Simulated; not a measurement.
All numbers below come from an electronic-structure code, DFT PBE, scalar-relativistic, plane waves, PAW. All cells share a 420 eV cutoff and Γ-centred k meshes spaced at most about 0.3 Å⁻¹ (about 0.25 or finer for metals, 2π included). No spin polarisation.

These are static total energies at zero pressure.

**Question.** Order these relaxed structures of Lu2ZrO4 by energy, lowest first, with the energy over the lowest of them.
A.

```
Lu Zr O
1.0
     3.19339    0.00000    0.00000
     0.00000    4.10067    0.00000
     0.00000    0.00000    7.63975
Lu Zr O
2 1 4
Direct
  0.00000 0.00000 0.82519
  0.50000 0.50000 0.12855
  0.00000 0.00000 0.40342
  0.00000 0.00000 0.12637
  0.00000 0.50000 0.91244
  0.50000 0.00000 0.62352
  0.00000 0.50000 0.35051
```

B.

```
Lu Zr O
1.0
     5.84424    0.00000    0.00000
     0.00000    9.78420    0.00000
     0.00000    0.00000    3.30106
Lu Zr O
4 2 8
Direct
  0.48661 0.82188 0.50000
  0.51340 0.17812 0.50000
  0.01340 0.32188 0.50000
  0.98660 0.67812 0.50000
  0.50000 0.50000 0.00000
  0.00000 0.00000 0.00000
  0.69111 0.69402 0.00000
  0.30889 0.30598 0.00000
  0.34532 0.60060 0.50000
  0.65468 0.39940 0.50000
  0.19111 0.80598 0.00000
  0.80889 0.19402 0.00000
  0.84532 0.89940 0.50000
  0.15468 0.10060 0.50000
```

C.

```
Lu Zr O
1.0
    -2.26019    2.26019    4.59426
     2.26019   -2.26019    4.59426
     2.26019    2.26019   -4.59426
Lu Zr O
2 1 4
Direct
  0.25000 0.75000 0.50000
  0.75000 0.25000 0.50000
  0.00000 0.00000 0.00000
  0.75456 0.75456 0.00000
  0.24544 0.24544 0.00000
  0.00000 0.50000 0.50000
  0.50000 0.00000 0.50000
```

**Answer.** B (0 meV/atom), A (59 meV/atom), C (71 meV/atom). Forms: B Pbam; A Pmm2; C I4/mmm. Counting O atoms around Lu and Zr (those within 1.25 times the shortest such distance or 1.15 times the sum of covalent radii; a plus sign parts nearer from farther groups; a slash parts the counts of unlike sites): B has Lu 6, Zr 6; A has Lu 5/4+4, Zr 3+2; C has Lu 6, Zr 6. All come from invented guesses. The lowest form computed isn't among them: it has space group P-3m1 (No. 164), 14.6 Å³/atom and lies 56 meV/atom below the best shown.

For metals, differences of a few meV/atom aren't resolved. Cells relaxed within their symmetry can be saddle points. Some types were kept out of the candidates beforehand, so the set may lack a known form.
